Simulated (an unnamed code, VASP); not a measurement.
# Cross-check of Ga14N13 (Ga_N) between VASP and the unnamed code, part 2 of 2

Wanted: the spread between two codes on one cell, functional and k mesh. The structure shown is the start of the unnamed-code relaxation below; VASP solves that cell, so the two are compared at the walk's first step.

VASP 6.6.1 and the unnamed code.

So far: Starting point; the unnamed code: relaxation, r2SCAN.

**3. VASP: single point, r2SCAN, start cell**

Level of this step: r2SCAN; plane waves and PAW (Ga_d, N) (VASP).

The same cell, functional, mesh and smearing now go to VASP, with its own data sets.

Lines of VASP's logs that name or quote its potential files are left out.

INCAR

```
SYSTEM = Ga14N13
PREC = Accurate
ENCUT = 580
EDIFF = 1E-06
NELM = 120
ISMEAR = -1
SIGMA = 0.01
LREAL = Auto
ALGO = Normal
METAGGA = R2SCAN
LASPH = .TRUE.
NBANDS = 288
LORBIT = 11
LWAVE = .FALSE.
LCHARG = .FALSE.
ISIF = 2
ISYM = 0
GGA_COMPAT = .FALSE.
LMIXTAU = .TRUE.
KPAR = 4
```

POSCAR

```
Ga14N13
1.0
    0.0000000000      6.7472908487      6.7472908487
    6.7472908487      0.0000000000      6.7472908487
    6.7472908487      6.7472908487      0.0000000000
Ga N
28 26
Direct
    0.9977027817      0.9951832520      0.0039275023
    0.0023713221      0.9965912245      0.3382098165
    0.0001482076      0.9970358474      0.6635255691
    0.9979250932      0.3395436852      0.9994071695
    0.0050390595      0.3281316975      0.3321333036
    0.0044462290      0.3340600028      0.6673789675
    0.9985179237      0.6703431201      0.0032605679
    0.9989625466      0.6657486835      0.3293173586
    0.9992589618      0.6696020820      0.6701949125
    0.3377651936      0.0020749068      0.9988143389
    0.3273165556      0.0022972183      0.3369500517
    0.3358384944      0.9943681100      0.6657486835
    0.3384321280      0.3290950472      0.9972581588
    0.3330966532      0.3274647632      0.3353197677
    0.4172044845      0.4223917516      0.4126100479
    0.3359867020      0.3336153799      0.6698984972
    0.3378392974      0.6692315629      0.9978509893
    0.3327261341      0.6608578317      0.3368759478
    0.3332448609      0.6615247660      0.6720475079
    0.6721216117      0.0010374534      0.9977768855
    0.6711582621      0.0027418412      0.3304289158
    0.6695279782      0.9938493833      0.6696761858
    0.6639701920      0.3331707570      0.0060765129
    0.6689351476      0.3290950472      0.3304289158
    0.6655263721      0.3277611785      0.6695279782
    0.6691574591      0.6624881156      0.9970358474
    0.6725662346      0.6623399080      0.3330225494
    0.6678235904      0.6605614164      0.6676753828
    0.0798098099      0.0885540602      0.0851452847
    0.0888504755      0.0784759412      0.4168339654
    0.0861827381      0.0878130220      0.7458549087
    0.0810695748      0.4160188234      0.0895174098
    0.0772161763      0.4169080692      0.4201686371
    0.0861086343      0.4188347684      0.7437058980
    0.0890727869      0.7477075041      0.0792910832
    0.0886281640      0.7515609025      0.4124618402
    0.0821811320      0.7443728324      0.7534134979
    0.4220953363      0.0786982527      0.0841819351
    0.4230586859      0.0815883015      0.4147590585
    0.4209096753      0.0791428756      0.7468182583
    0.4228363745      0.4137957089      0.0828480664
    0.4183160417      0.4220212325      0.7465959469
    0.4132769822      0.7559330277      0.0835150007
    0.4195758066      0.7536358094      0.4157224081
    0.4227622707      0.7470405698      0.7497083071
    0.7465959469      0.0808472633      0.0894433060
    0.7524501483      0.0801803290      0.4213542982
    0.7437800019      0.0848488694      0.7534134979
    0.7519314216      0.4106092448      0.0835150007
    0.7476334003      0.4215766096      0.4187606646
    0.7517091102      0.4157224081      0.7546732628
    0.7481521270      0.7554143010      0.0786982527
    0.7485226461      0.7477816079      0.4230586859
    0.7472628812      0.7462254278      0.7508198644
```

KPOINTS

```
Points of the shifted mesh
8
Reciprocal
 0.2500000000  0.2500000000  0.2500000000 1
 0.2500000000  0.2500000000  0.7500000000 1
 0.2500000000  0.7500000000  0.2500000000 1
 0.2500000000  0.7500000000  0.7500000000 1
 0.7500000000  0.2500000000  0.2500000000 1
 0.7500000000  0.2500000000  0.7500000000 1
 0.7500000000  0.7500000000  0.2500000000 1
 0.7500000000  0.7500000000  0.7500000000 1
```

The projector-augmented-wave data sets are Ga_d and N (PBE family, release 64).

The run is started by

```console
$ mpirun -np 8 vasp_std
```

Numbers of over 12 decimals in the logs are rounded to 6 here.

The program printed:

```text
[banner, memory and clock lines left out]
running    8 mpi-ranks, on    1 nodes
[...]
|                                                                             |
|           W    W    AA    RRRRR   N    N  II  N    N   GGGG   !!!           |
|           W    W   A  A   R    R  NN   N  II  NN   N  G    G  !!!           |
|           W    W  A    A  R    R  N N  N  II  N N  N  G       !!!           |
|           W WW W  AAAAAA  RRRRR   N  N N  II  N  N N  G  GGG   !            |
|           WW  WW  A    A  R   R   N   NN  II  N   NN  G    G                |
|           W    W  A    A  R    R  N    N  II  N    N   GGGG   !!!           |
|                                                                             |
|     For optimal performance we recommend to set                             |
|       NCORE = 2 up to number-of-cores-per-socket                            |
|     NCORE specifies how many cores store one orbital (NPAR=cpu/NCORE).      |
|     This setting can greatly improve the performance of VASP for DFT.       |
[...]
|               ----> ADVICE to this user running VASP <----                  |
|                                                                             |
|     You enforced a specific xc type in the INCAR file but a different       |
|     [... a line on the potential file left out ...]
|     I HOPE YOU KNOW WHAT YOU ARE DOING!                                     |
|                                                                             |

 LDA part: xc-table for (None), standard interpolation
 POSCAR, INCAR and KPOINTS ok, starting setup
[...]
entering main loop
       N       E                     dE             d eps       ncg     rms          rms(c)
DAV:   1     0.981407868022E+04    0.98141E+04   -0.19029E+05  4736   0.356E+03
DAV:   2     0.199361504477E+04   -0.78205E+04   -0.74443E+04  4608   0.103E+03
DAV:   3    -0.310582286292E+03   -0.23042E+04   -0.21683E+04  5408   0.357E+02
DAV:   4    -0.662559783488E+03   -0.35198E+03   -0.33952E+03  5056   0.138E+02
[...]
DAV:  21    -0.580393810376E+03   -0.15384E-06   -0.32570E-05  6992   0.248E-02    0.310E-03
DAV:  22    -0.580393807725E+03    0.26518E-05   -0.40424E-06  3824   0.162E-02    0.252E-03
DAV:  23    -0.580393807736E+03   -0.11249E-07   -0.14309E-06  3128   0.957E-03
   1 F= -.58039381E+03 E0= -.58038679E+03  d E =-.140283E-01
```

From OUTCAR (step 3):

```text
  Total       38.2104589     36.2313488     33.6814697     -5.4889036     -2.8990766      5.2880023
  in kB       99.6493676     94.4880300     87.8381796    -14.3145564     -7.5605255     13.7906243
  external PRESSURE =      93.9918591 kB  Pullay stress =       0.0000000 kB

 POSITION                                       TOTAL-FORCE (eV/Angst)
 -----------------------------------------------------------------------------------
      6.74129      6.75829     13.44658         0.361782     -0.166762      1.327271
      9.00629      2.29800      6.74029        -0.544397     -0.806473      0.298960
     11.20429      4.47800      6.72829         0.966747      0.620163      0.234428
      9.03429     13.47658      9.02429        -0.809115      0.426322     -0.057122
      4.45500      2.27500      2.24800         1.080632     -0.113895     -0.491072
      6.75700      4.53300      2.28400        -0.052521     -0.695085     -0.684579
      4.54500      6.75929     11.26029        -0.634675     -0.173137     -0.631076
      6.71400      8.96229     11.23229         0.638109      0.738283      0.137009
      9.04000     11.26429     11.26029        -1.216966     -0.863340     -0.421944
      6.75329      9.01829      2.29300         0.327224     -0.652650     -0.526285
      2.28900      4.48200      2.22400        -1.300115      1.275754      1.031220
     11.20129      6.75800      8.97529         0.236562     -0.199579      0.436161
      8.94929      9.01229      4.50400         0.729613      0.196192      0.056521
      4.47200      4.51000      4.45700        -3.572047     -3.837435     -3.463855
[...]
-----------------------------------------------------------------------------------
    total drift:                                0.016466     -0.070814     -0.030977

  FREE ENERGIE OF THE ION-ELECTRON SYSTEM (eV)
  ---------------------------------------------------
  free  energy   TOTEN  =      -580.3938077359 eV

  energy  without entropy=     -580.3797794695  energy(sigma->0) =     -580.38679360

[... 2 further parts left out ...]
```

The run ends at a pressure of 9.40 GPa, with forces up to 13 eV/Å.

**4. Comparison**

Known differences besides the potentials themselves: VASP keeps PBE cores, the unnamed code makes them for the functional; the cutoff is 500 eV in the unnamed code and 580 eV in VASP (PREC = Accurate, projectors in real space). Total energies have different zeros and are not compared.

Forces on 7 of the 54 atoms, those with the largest forces and the largest differences (eV/Å; atoms numbered as in POSCAR):

| atom | unnamed code x, y, z | VASP x, y, z |
| --- | --- | --- |
| Ga11 | -1.272, 1.266, 1.013 | -1.300, 1.276, 1.031 |
| Ga14 | -3.492, -3.750, -3.386 | -3.572, -3.837, -3.464 |
| Ga15 | -2.348, 2.092, -3.310 | -2.674, 2.424, -3.772 |
| Ga16 | 3.236, 3.535, -3.687 | 3.300, 3.618, -3.780 |
| Ga18 | 7.337, -6.276, 7.322 | 7.841, -6.777, 7.830 |
| Ga24 | -3.828, 5.025, 4.120 | -3.990, 5.200, 4.272 |
| N50 | -1.431, 0.853, -0.372 | -1.461, 0.866, -0.394 |

The forces differ by 91 meV/Å r.m.s., which is 5.8 % of the r.m.s. force of 1.568 eV/Å (both taken over all components).

**5. Results**

```
r.m.s. force difference (single point, r2SCAN, start cell) : 5.8 % of the r.m.s. force
```

What this shows: The r.m.s. force difference is 5.8 % of the r.m.s. force (single point, r2SCAN, start cell), beyond the 3 % picked in this series as the mark of a large difference. What causes the difference of the single point, r2SCAN, start cell pair stays open here. Such differences can come from data sets, numerical settings and the points named under the comparisons, not from the functional's error against experiment.

[Lines on the potential files, build, host, timing and source positions are cut from VASP's logs without a mark.]

[Logs are printed without paths, hosts, clocks, repeated set-up lines and the standing remarks that a program may print on its own settings, such as how far it seeks lower states.]

[Hosts, paths, dates, database ids (printed as entryN), source tags and the programs' standing remarks are cut or masked in the printed files.]

[VASP runs that did not converge can be left out without a line of their own.]
